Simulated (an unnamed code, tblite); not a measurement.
## A script for RbSnCl$_{3}$ (GFN1-xTB)

These are simulated results from tblite 0.8.0, not measurements. The cell was built from a prototype and was relaxed with r2SCAN in plane waves (unnamed code). It may be hypothetical. All runs are without spin polarisation.

Space group Pm-3m (No. 221), cubic; a = 5.551 Å in the conventional setting, 34.20 Å³ an atom. Around Rb lie 12 Cl at 3.92 Å; around Sn lie 6 Cl at 2.78 Å; around Cl lie 2 Sn at 2.78 Å and 4 Rb at 3.92 Å.

tblite solves periodic systems at the zone centre alone, so the script builds a cluster of 2×2×2 conventional cells (40 atoms), which folds in a coarse mesh of k points.

The script, run.py:

```python
import json
from ase import Atoms
from ase.build import make_supercell
from ase.units import Bohr, GPa, Hartree
from tblite.interface import Calculator

atoms = Atoms(['Rb', 'Sn', 'Cl', 'Cl', 'Cl'],
              cell=[[5.55074994, 0.0, 0.0], [0.0, 5.55074994, 0.0], [0.0, 0.0, 5.55074994]],
              scaled_positions=[[0.0, 0.0, 0.0], [0.5, 0.5, 0.5], [0.5, 0.5, 0.0], [0.5, 0.0, 0.5], [0.0, 0.5, 0.5]],
              pbc=True)
cluster = make_supercell(atoms, [[2, 0, 0], [0, 2, 0], [0, 0, 2]])
calc = Calculator('GFN1-xTB', cluster.numbers, cluster.positions / Bohr, lattice=cluster.cell[:] / Bohr, periodic=cluster.pbc)
calc.set('temperature', 0.02 / Hartree)
calc.set('max-iter', 150)
res = calc.singlepoint()
levels = res.get('orbital-energies') * Hartree
nv = round(res.get('orbital-occupations').sum() / 2)
cells = len(cluster) // len(atoms)
out = {'energy_per_cell': res.get('energy') * Hartree / cells, 'homo': levels[nv - 1], 'lumo': levels[nv],
       'stress': (-res.get('virial') * Hartree / cluster.get_volume() / GPa).tolist(), 'charges': res.get('charges')[:len(atoms)].tolist(), 'electrons': 2 * nv / cells}
json.dump(out, open('results.json', 'w'))
for key, value in out.items():
    print(key, value)
```

Command: `python run.py`.

The log:

```
------------------------------------------------------------
  cycle        total energy    energy error   density error
------------------------------------------------------------
      1     -127.3054803439  -1.2713675E+02   5.1330576E-01
      2     -125.8645406267   1.4409397E+00   2.8698571E-01
      3      185.0903146959   3.1095486E+02   1.0979694E+00
      4     -127.4896049177  -3.1257992E+02   6.9465849E-02
      5     -127.4581411116   3.1463806E-02   1.4517992E-02
      6     -127.4472570475   1.0884064E-02   1.3916136E-02
      7     -127.4835944628  -3.6337415E-02   5.8117704E-03
      8     -127.4848701114  -1.2756486E-03   5.1697495E-03
      9     -127.4890016324  -4.1315210E-03   2.3176078E-03
     10     -127.4900329235  -1.0312912E-03   3.0264829E-04
     11     -127.4900502193  -1.7295740E-05   3.3734022E-06
     12     -127.4900502182   1.1110046E-09   2.8926413E-06
------------------------------------------------------------

energy_per_cell -433.6476213440672
homo 5.371493874292619
lumo 9.312106632534778
stress [[-4.352109409906999, -0.0002554240394012834, -0.00025542403940279626], [-0.000255424039401266, -4.352109409906989, -0.0002554240394080075], [-0.00025542403940279415, -0.0002554240394080152, -4.352109409906999]]
charges [0.5933089109620124, 0.613221171225545, -0.40176697129195005, -0.40176697129195243, -0.40176697129194194]
electrons 26.0
```

The cycle table is in hartree for the whole cluster, and the lines after it are in eV (the energy for one cell). The printed stress is in GPa and positive in compression, and the pressure is its mean diagonal.

GFN1-xTB gives a gap of 3.94 eV. On the same cell, plane-wave PBE (unnamed code, 6×6×6 k points and the special points) gives a gap of 0.81 eV and r2SCAN a gap of 0.98 eV; on shared hosts these took about 6 and 16 core-seconds on the 5-atom cell. Spin-orbit coupling, left out in all these runs, can cut or reorder the gap by tenths of an eV, up to about 1 eV with Pb or Bi. xTB was fitted to molecules, so gaps, charges and pressures of solids can be far off, and the gap also depends on the size of the cluster.

The same script was run on cells scaled at fixed shape and fractional coordinates:

| volume (Å³/atom) | energy (meV/atom) | pressure (GPa, positive in compression) | gap (eV) |
| --- | --- | --- | --- |
| 30.10 | -58.3 | 0.33 | 3.11 |
| 32.15 | -44.0 | -2.40 | 3.62 |
| 34.20 | 0.0 | -4.35 | 3.94 |
| 36.26 | 65.1 | -5.72 | 4.00 |
| 38.31 | 144.7 | -6.64 | 3.91 |

A Birch-Murnaghan fit puts the minimum at 30.32 Å³/atom, 11.3 % below the given cell, with a bulk modulus of 46.6 GPa at fixed shape.

xTB was fitted mostly to molecules, and a small cluster samples few k points, so gaps, pressures and kinks along a curve can be far from a solid's.

Spin-orbit coupling is left out.
